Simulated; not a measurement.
## V, dhcp: geometry optimisation

These are results of DFT, PBE, plane waves (420 eV) with PAW, scalar-relativistic, not measurements.

k-point mesh 13×13×4, Fermi-Dirac smearing 0.1 eV, no spin polarisation. Cell and atoms relax.

Starting structure:

```xyz
4
Lattice="2.6941 0.0000 0.0000 -1.3470 2.3331 0.0000 0.0000 0.0000 8.7988" Properties=species:S:1:pos:R:3 pbc="T T T"
V     0.0000    0.0000    0.0000
V     0.0000    0.0000    4.3994
V     0.0000    1.5554    2.1997
V     1.3470    0.7777    6.5991
```

Problem. What cell does the relaxation end in?

Solution. P6_3/mmc with a = 2.630 Å, c = 9.264 Å (c/a = 3.523); 13.87 Å³ per atom against 13.83 at the start (0.3 %).

Problem. How much energy does the relaxation gain?

Solution. 11.3 meV per atom.

Path of the relaxation (the plane waves are chosen anew near the end, which can shift the energy a little):

| step | E − E(final) (meV/atom) | V (Å³/atom) | P (GPa) | max force (eV/Å) |
| --- | --- | --- | --- | --- |
| 0 | 11.26 | 13.827 | 0.92 | 0.000 |
| 1 | 7.60 | 13.916 | -0.29 | 0.000 |
| 2 | 0.83 | 13.906 | -0.55 | 0.000 |
| 3 | 0.37 | 13.855 | 0.19 | 0.000 |
| 4 | 0.23 | 13.867 | 0.00 | 0.000 |
| 5 | 0.01 | 13.867 | 0.05 | 0.000 |
| 6 | 0.00 | 13.871 | 0.00 | 0.000 |
| 7 | 0.00 | 13.871 | 0.00 | 0.000 |

Time and hardware: the PBE relaxation behind this (4 atoms in its input) took 63 s of wall time on one thread of Intel Xeon Platinum 8259CL (Skylake/Cascade Lake). Launch command: `dft run input.yaml --threads 1 --pin off --max-ram 3584MiB --backend cpu --events-out ev --progress --plain --runs-dir out`. The host was shared, and the program was a development build.
